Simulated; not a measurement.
An input:

```yaml
crystal:
  lattice:
    - [3.6882694442, 0.0, 0.0]
    - [-1.8441347221, 3.1941350347, 0.0]
    - [0.0, 0.0, 12.5947189881]
  atoms:
    - { symbol: Nd, position: [1.0, 1.0, 0.0], spin: 3.946 }
    - { symbol: Nd, position: [1.0, 1.0, 0.5], spin: 3.946 }
    - { symbol: Nd, position: [0.3333333333, 0.6666666667, 0.75], spin: -3.856 }
    - { symbol: Nd, position: [0.6666666667, 0.3333333333, 0.25], spin: -3.856 }
hamiltonian:
  xc: r2scan
  pseudopotentials:
    kind: paw
    paw:
      Nd: "pseudopotentials/Nd.paw"
basis:
  ecutwfc: 500
  fft_grid_basis: typed
kpoints:
  mp_grid: { grid: [13, 13, 4], shift: [0, 0, 0] }
magnetization:
  spin_polarized: true
scf:
  occupations: { method: fermi_dirac, width: 0.05 }
output:
  stress: true
```

Output

```
band count auto-derived: 59 (N_el = 56.0; filled up to band 28; 43 by the electrons, moments and atoms)
Engine: dft, x86_64-unknown-linux-gnu
Pseudopotentials: kind: paw
Pseudopotential: Nd, paw, valence charge 14, recommended cutoff 500 eV (meta_gga) 
Functional definition: r2SCAN
  parameter k0 = 0.174
  parameter k1 = 0.065
  parameter a1 = 4.9479
  exchange = r2scan_x(k0 = k0, k1 = k1, a1 = a1)
  correlation = r2scan_c
Crystal: 4 atoms, lattice volume = 148.376 Å³
Basis set: ecut = 500 eV, 3789 PW (Γ), exchange–correlation on 108×108×384 points (64 copies of the dense FFT grid, shifted against one another)
Bands: 59, of which v1, the nominal top of the filled ones, is band 28 counted from 1 (27 counted from 0)
Symmetry: 24 space group operations
Space group: P63/mmc (ITA 194), of the structure as read, at distance tolerance 5.3e-5 Å
Magnetic group: BNS 194.263 (UNI 1493), of the structure as read, at distance tolerance 5.3e-5 Å
k-points: 63 of 676
Non-local potential: Nd, projectors of the file, l = 0: 3, l = 1: 2, l = 2: 2, l = 3: 3
PAW form: soft (Blöchl's): semilocal exchange-correlation on the pseudo side does not see the compensation charge
PAW frozen core: Nd, regenerated for the run's functional (the file was generated under x = pbe(κ = 0.804, μ = 0.2195149727645171), c = pbe(β = 0.06672455060314922))
PAW one-centre angular grid: Nd, 2702 points (default); XC on 224 Gauss nodes
Initial density: superposition of atomic densities (chi_scale 0.1, normalization cell)
Starting moments: Σ|m| = 15.604 μB on 4 of 4 sites
Initial wavefunctions: pseudopotential atomic-orbital guess
Functional: x = r2scan, c = r2scan; τ floored in thin density (d = 2e-4 eV/Å³)
iter 1 solved again at ethr=2.27e-4 eV; its pass at ethr=3.10e-3 eV (dr2=1.27e-1 eV) is discarded
SCF iter   1: F=—  HF=-29370.662455 eV  |F-HF|=—  |Δ(HF+E_count)|=         —  Δρ=5.05e-2 (↑5.05e-2 ↓5.05e-2)  dr2=1.47e-1  dr2_τ=8.10e-3  dr2_m=3.43e0  M=0.046 μB ∫|m|=15.017 μB  β_m=0.34  ethr=2.27e-4  ⟨swp⟩=3.6  Hψ=39329  notcnv=0
Mixer restart at iter 1: flushing history
eigensolver tolerance schedule calibrated: the retry pair's looser diagonalisation under-reported the residual by θ = 0.13 (0.12/decade); ethr = c·dr2/N_el runs at the constant in force after the calibration composes with the one it found (an armed cap, an earlier calibration), c = 7.3e-2
spin=Collinear: Kerker preconditioning applied to the charge; magnetization (m = ρ↑ − ρ↓) channel mixes plain (no charge-response kernel on spin).
SCF iter   2: F=—  HF=-29372.423641 eV  |F-HF|=—  |Δ(HF+E_count)|=         —  Δρ=3.66e-2 (↑3.63e-2 ↓3.66e-2)  dr2=6.62e-2  dr2_τ=1.04e-1  dr2_m=1.74e0  M=0.048 μB ∫|m|=15.245 μB  β_m=0.38  ethr=1.92e-4  ⟨swp⟩=4.4  Hψ=21909  notcnv=0  defer=648
Mixer restart at iter 2: flushing history
SCF iter   3: F=—  HF=-29375.018215 eV  |F-HF|=—  |Δ(HF+E_count)|=         —  Δρ=2.77e-2 (↑2.77e-2 ↓2.77e-2)  dr2=1.26e-1  dr2_τ=4.00e-2  dr2_m=8.89e-1  M=0.005 μB ∫|m|=15.391 μB  β_m=0.30  ethr=8.67e-5  ⟨swp⟩=2.2  Hψ=14231  notcnv=0  defer=1781
Mixer restart at iter 3: flushing history
SCF iter   4: F=—  HF=-29377.171575 eV  |F-HF|=—  |Δ(HF+E_count)|=    2.15e0  Δρ=2.25e-2 (↑2.25e-2 ↓2.22e-2)  dr2=1.30e-1  dr2_τ=2.21e-2  dr2_m=5.55e-1  M=-0.073 μB ∫|m|=15.465 μB  β_m=0.30  ethr=8.67e-5  ⟨swp⟩=2.1  Hψ=13109  notcnv=0  defer=1785  κ⁻¹=1.0e0(r=1)
SCF iter   5: F=—  HF=-29379.793146 eV  |F-HF|=—  |Δ(HF+E_count)|=    2.62e0  Δρ=7.83e-3 (↑7.83e-3 ↓7.55e-3)  dr2=9.17e-2  dr2_τ=3.24e-3  dr2_m=5.04e-2  M=-0.155 μB ∫|m|=15.731 μB  β_m=1.00  ethr=8.67e-5  ⟨swp⟩=4.1  Hψ=17347  notcnv=0  defer=1680  κ⁻¹=3.8e-2(r=2)
SCF iter   6: F=—  HF=-29385.388053 eV  |F-HF|=—  |Δ(HF+E_count)|=         —  Δρ=2.55e-2 (↑2.55e-2 ↓4.46e-3)  dr2=1.54e-1  dr2_τ=1.76e-2  dr2_m=2.25e-1  M=-0.176 μB ∫|m|=15.924 μB  β_m=1.00  ethr=8.67e-5  ⟨swp⟩=3.0  Hψ=14599  notcnv=0  defer=1709  κ⁻¹=3.8e-2(r=2)
SCF iter   7: F=—  HF=-29380.459173 eV  |F-HF|=—  |Δ(HF+E_count)|=    4.93e0  Δρ=6.58e-3 (↑6.58e-3 ↓3.93e-3)  dr2=7.59e-2  dr2_τ=3.30e-4  dr2_m=1.90e-2  M=-0.200 μB ∫|m|=16.124 μB  β_m=1.00  ethr=6.55e-5  ⟨swp⟩=4.0  Hψ=17145  notcnv=0  defer=1836  κ⁻¹=3.8e-2(r=2)
SCF iter   8: F=—  HF=-29380.489580 eV  |F-HF|=—  |Δ(HF+E_count)|=   3.04e-2  Δρ=3.28e-3 (↑2.71e-3 ↓3.28e-3)  dr2=2.71e-2  dr2_τ=3.70e-4  dr2_m=4.16e-3  M=-0.252 μB ∫|m|=16.263 μB  β_m=0.83  ethr=6.55e-5  ⟨swp⟩=2.4  Hψ=13061  notcnv=0  defer=2312  κ⁻¹=3.5e-2(r=3)
SCF iter   9: F=—  HF=-29380.514733 eV  |F-HF|=—  |Δ(HF+E_count)|=   2.52e-2  Δρ=2.38e-3 (↑2.00e-3 ↓2.38e-3)  dr2=1.06e-2  dr2_τ=1.40e-4  dr2_m=2.86e-3  M=-0.298 μB ∫|m|=16.380 μB  β_m=1.00  ethr=3.55e-5  ⟨swp⟩=2.6  Hψ=12700  notcnv=0  defer=2316  κ⁻¹=5.2e-3(r=4)
SCF iter  10: F=—  HF=-29380.542440 eV  |F-HF|=—  |Δ(HF+E_count)|=   2.77e-2  Δρ=1.36e-3 (↑1.10e-3 ↓1.36e-3)  dr2=5.27e-3  dr2_τ=4.47e-5  dr2_m=4.84e-4  M=-0.334 μB ∫|m|=16.503 μB  β_m=1.00  ethr=1.38e-5  ⟨swp⟩=2.2  Hψ=12763  notcnv=0  defer=2299  κ⁻¹=8.5e-4(r=5)
SCF iter  11: F=—  HF=-29380.556314 eV  |F-HF|=—  |Δ(HF+E_count)|=   1.39e-2  Δρ=7.37e-4 (↑6.07e-4 ↓7.37e-4)  dr2=2.64e-3  dr2_τ=1.15e-5  dr2_m=3.21e-5  M=-0.356 μB ∫|m|=16.597 μB  β_m=1.00  ethr=6.90e-6  ⟨swp⟩=2.1  Hψ=12490  notcnv=0  defer=2298  κ⁻¹=4.9e-4(r=6)
SCF iter  12: F=—  HF=-29380.560008 eV  |F-HF|=—  |Δ(HF+E_count)|=   3.69e-3  Δρ=5.49e-4 (↑5.49e-4 ↓3.89e-4)  dr2=7.53e-4  dr2_τ=6.88e-6  dr2_m=7.75e-5  M=-0.368 μB ∫|m|=16.663 μB  β_m=1.00  ethr=3.46e-6  ⟨swp⟩=2.9  Hψ=13512  notcnv=0  defer=2341  κ⁻¹=1.3e-4(r=7)
SCF iter  13: F=—  HF=-29380.562153 eV  |F-HF|=—  |Δ(HF+E_count)|=   2.15e-3  Δρ=2.81e-4 (↑2.81e-4 ↓1.97e-4)  dr2=1.95e-4  dr2_τ=1.81e-6  dr2_m=2.00e-5  M=-0.364 μB ∫|m|=16.623 μB  β_m=1.00  ethr=9.86e-7  ⟨swp⟩=2.0  Hψ=11828  notcnv=0  defer=2337  κ⁻¹=5.2e-5(r=8)
SCF iter  14: F=—  HF=-29380.562607 eV  |F-HF|=—  |Δ(HF+E_count)|=   4.54e-4  Δρ=2.06e-4 (↑2.06e-4 ↓1.31e-4)  dr2=1.03e-4  dr2_τ=9.10e-7  dr2_m=1.09e-5  M=-0.370 μB ∫|m|=16.609 μB  β_m=1.00  ethr=2.55e-7  ⟨swp⟩=2.0  Hψ=10987  notcnv=0  defer=2329  κ⁻¹=2.7e-5(r=8)
SCF iter  15: F=—  HF=-29380.562956 eV  |F-HF|=—  |Δ(HF+E_count)|=   3.50e-4  Δρ=1.45e-4 (↑1.45e-4 ↓9.58e-5)  dr2=4.03e-5  dr2_τ=4.54e-7  dr2_m=5.60e-6  M=-0.380 μB ∫|m|=16.599 μB  β_m=1.00  ethr=1.35e-7  ⟨swp⟩=2.4  Hψ=11387  notcnv=0  defer=2328  κ⁻¹=7.1e-5(r=8)
SCF iter  16: F=—  HF=-29380.563340 eV  |F-HF|=—  |Δ(HF+E_count)|=   3.84e-4  Δρ=1.19e-4 (↑1.19e-4 ↓7.20e-5)  dr2=2.14e-5  dr2_τ=2.21e-7  dr2_m=2.07e-6  M=-0.390 μB ∫|m|=16.607 μB  β_m=1.00  ethr=5.28e-8  ⟨swp⟩=2.4  Hψ=11605  notcnv=0  defer=2317  κ⁻¹=1.1e-4(r=8)
SCF iter  17: F=—  HF=-29380.563637 eV  |F-HF|=—  |Δ(HF+E_count)|=   2.97e-4  Δρ=1.02e-4 (↑1.02e-4 ↓6.59e-5)  dr2=1.16e-5  dr2_τ=1.56e-7  dr2_m=9.50e-7  M=-0.390 μB ∫|m|=16.613 μB  β_m=1.00  ethr=2.80e-8  ⟨swp⟩=2.6  Hψ=11493  notcnv=0  defer=2313  κ⁻¹=1.5e-4(r=8)
Error: SIGTERM received: cancelled by the caller after 17 completed SCF iterations
```

The calculation hadn't finished when its time ran out.

With an open f shell the SCF can settle in more than one state.

Time and hardware: the r2SCAN equation of state behind this (4 atoms in its input) was stopped at its time limit after 11 min of wall time on 4 threads (processor not recorded). The program was a development build.
